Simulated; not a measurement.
# Nb3GeP3S: start and end of a relaxation

The guess for Nb3GeP3S was made by a generator: species swapped into a database cell of Nb3SiSnMo3 (R3, No. 146), with S on the Si sites, Ge on the Sn sites and P on the Mo sites. Lengths were set from tabulated atomic sizes, so they are only a guess.

start:

Space group R3:H (No. 146). a = 7.340 Å, b = 7.340 Å, c = 9.013 Å, α = 90.00°, β = 90.00°, γ = 120.00°
```csv
atom,site,symmetry,x,y,z
Nb,9b,1,0.7468,0.9957,0.2520
Ge,3a,3.,0.3333,0.6667,0.6657
P,9b,1,0.5844,0.6700,0.4149
S,3a,3.,0.3333,0.6667,0.1668
```

Theory: DFT PBE, scalar-relativistic, plane waves, PAW. Cutoff 420 eV, Gaussian smearing, Γ-centred meshes. Cell and atoms relax first on a coarse mesh, the cell is then made exact in the group found at 0.06 to 0.08 Å, and last on a converged mesh; the steps can't lower the symmetry of their start. No spin polarisation.

end:

Space group R3:H (No. 146). a = 6.935 Å, b = 6.935 Å, c = 8.973 Å, α = 90.00°, β = 90.00°, γ = 120.00°
| atom | site | symmetry | x | y | z |
| --- | --- | --- | --- | --- | --- |
| Nb | 9b | 1 | 0.6110 | 0.9116 | 0.2411 |
| Ge | 3a | 3. | 0.3333 | 0.6667 | 0.6821 |
| P | 9b | 1 | 0.9068 | 0.2955 | 0.1326 |
| S | 3a | 3. | 0.3333 | 0.6667 | 0.0304 |

The symmetry stays R3 (No. 146). The volume per atom shrinks by 11.1 %, from 17.5 to 15.6 Å³. The shortest distance goes from 2.54 Å (Nb–P) to 2.60 Å (Nb–P). The end is written in a standard setting, so origin, axes and order of atoms can differ from the start's.

```
Volume per atom                          : 15.57 Å³
Density                                  : 6.35 g/cm³
Energy over the elements                 : −0.43 eV/atom
Gap on the 6×6×6 mesh of the 8-atom cell : 0 eV (the bands overlap slightly)
```

The zero of energy is the elements' standard structures at the same level; no fitted shifts are applied. The references include black phosphorus.

The last run used Gaussian smearing of 0.01 eV. The zero gap may come from the functional, which often closes small gaps, or the cell may be a true semimetal. The reference forms of P and S are held partly by dispersion forces, which this level lacks. A structure relaxed within its symmetry needn't be a true minimum. Another cell of the same search, in P4mm, lies 112 meV/atom lower, so this cell isn't the stable form at this level.

Time and hardware: 4 of the runs behind this (inputs of 8 atoms; 1 unconverged or failed) lasted 12 s to 3.3 min of wall time each, on one thread of Intel Xeon Platinum 8488C (Sapphire Rapids). Launch command: `dft run input.yaml --threads 1 --pin off --max-ram 2560MiB --backend cpu --events-out ev --progress --plain --runs-dir out`. The hosts were shared with other jobs. The program was a development build.
